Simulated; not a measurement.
An input:

```yaml
crystal:
  lattice:
    - [3.3224594895, 0.0, 0.0]
    - [0.0, 3.3224594895, 0.0]
    - [0.0, 0.0, 3.3224594895]
  atoms:
    - { symbol: "Y", position: [0.0, 0.0, 0.0] }
hamiltonian:
  xc: blyp
  pseudopotentials:
    kind: paw
    paw:
      "Y": "pseudopotentials/Y.paw"
basis:
  ecutwfc: 420
  fft_grid_basis: typed
kpoints:
  mp_grid: { grid: [16, 16, 16], shift: [0, 0, 0] }
magnetization:
  spin_polarized: false
scf:
  occupations: { method: fermi_dirac, width: 0.1 }
```

Output

```
Engine: dft, aarch64-unknown-linux-gnu
Pseudopotentials: kind: paw
Pseudopotential: Y, paw, valence charge 11, recommended cutoff 420 eV (normal) 
Functional definition: BLYP
  parameter beta = 0.0042
  parameter a = 0.04918
  parameter b = 0.132
  parameter c = 0.2533
  parameter d = 0.349
  exchange = b88_x(beta = beta)
  correlation = lyp_c(a = a, b = b, c = c, d = d)
Crystal: 1 atoms, lattice volume = 36.676 Å³
Basis set: ecut = 420 eV, 739 PW (Γ), exchange–correlation on 48×48×48 points (8 copies of the dense FFT grid, shifted against one another)
Bands: 10, of which v1, the nominal top of the filled ones, is band 6 counted from 1 (5 counted from 0)
Symmetry: 48 space group operations
Space group: Pm-3m (ITA 221), of the structure as read, at distance tolerance 3.3e-5 Å
k-points: 165 of 4096
Non-local potential: Y, projectors of the file, l = 0: 3, l = 1: 2, l = 2: 2, l = 3: 1
PAW form: soft (Blöchl's): semilocal exchange-correlation on the pseudo side does not see the compensation charge
PAW frozen core: Y, regenerated for the run's functional, and the local potential with it (the file was generated under x = pbe(κ = 0.804, μ = 0.2195149727645171), c = pbe(β = 0.06672455060314922))
PAW one-centre angular grid: Y, 590 points (default); XC on 64 Gauss nodes
Initial density: superposition of atomic densities (neutral atoms: chi_scale 0, normalization atom), corrected by the library's trained network
Initial wavefunctions: pseudopotential atomic-orbital guess
Functional: x = b88, c = lyp
SCF iter   1: F=—  HF=-3860.518953 eV  |F-HF|=—  |Δ(HF+E_count)|=         —  Δρ=8.96e-3  dr2=5.20e-2  ethr=1.77e-3  ⟨swp⟩=5.1  Hψ=9567  notcnv=0
SCF iter   2: F=—  HF=-3860.511775 eV  |F-HF|=—  |Δ(HF+E_count)|=   7.18e-3  Δρ=5.79e-3  dr2=2.35e-2  ethr=4.73e-4  ⟨swp⟩=1.0  Hψ=2970  notcnv=0
SCF iter   3: F=—  HF=-3860.507250 eV  |F-HF|=—  |Δ(HF+E_count)|=   4.52e-3  Δρ=6.30e-4  dr2=1.28e-4  ethr=2.13e-4  ⟨swp⟩=2.2  Hψ=2407  notcnv=0
SCF iter   4: F=—  HF=-3860.507323 eV  |F-HF|=—  |Δ(HF+E_count)|=   7.31e-5  Δρ=1.22e-4  dr2=4.27e-6  ethr=1.16e-6  ⟨swp⟩=2.8  Hψ=2521  notcnv=0
SCF iter   5: F=—  HF=-3860.507321 eV  |F-HF|=—  |Δ(HF+E_count)|=   2.56e-6  Δρ=3.56e-5  dr2=4.76e-7  ethr=3.88e-8  ⟨swp⟩=2.0  Hψ=2636  notcnv=0
SCF iter   6: F=-3860.507321 eV  HF=-3860.507321 eV  |F-HF|=6.72e-9  |Δ(HF+E_count)|=   9.30e-8  Δρ=8.10e-6  dr2=2.07e-8  ethr=9.09e-10  ⟨swp⟩=2.0  Hψ=3269  notcnv=0
SCF 1 converged in 6 iterations: F = -3860.507321 eV  dr2 = 2.07e-8
SCF converged after 6 iterations
Free energy (F): -3860.507321 eV
Harris-Foulkes:  -3860.507321 eV  (|F-HF|=6.72e-9)
Internal energy: -3860.422191 eV  (E = F + TS)
E sigma→0 (E₀):  -3860.464756 eV
Entropy (-TS):   -0.085130 eV (-85.130 meV/atom)
Fermi energy:    8.594847 eV
--- Per-component energies (eV) ---
  E_band       = -132.992517
  E_kinetic    = 305.053388
  E_local      = -683.074819  (includes V_loc(G=0)·N_el)
  E_nonlocal   = 51.129497
  E_hartree    = 221.135504
  E_xc         = -170.035939
  E_vxc        = -194.539379  (∫ρ·V_xc dr)
  E_paw        = -2840.742662  (= ΣΔE_a)
  E_vpaw       = -53.835617  (= ΣTr[D̂ρ^β])
  E_aug_tail   = 0.000003  (compensation charges beyond the density's cutoff)
  E_ewald      = -743.964739
  E_core_change = 0.077577  (= ΣΔE_core)
  E_smearing   = -0.085130  (= −TS)
  E_closure    = -0.000000  (closes the sum)
  Σ components = -3860.507321   (vs F -3860.507321, Δ=0.00e0)
```

Command:

```sh
dft run input.yaml --threads 2 --pin off --max-ram 5120MiB --backend cpu --events-out ev --progress --plain --runs-dir out
```

On 2 threads of Arm Neoverse V1 (shared host) this took about 1.9 s of wall time and 3.1 s of CPU time.
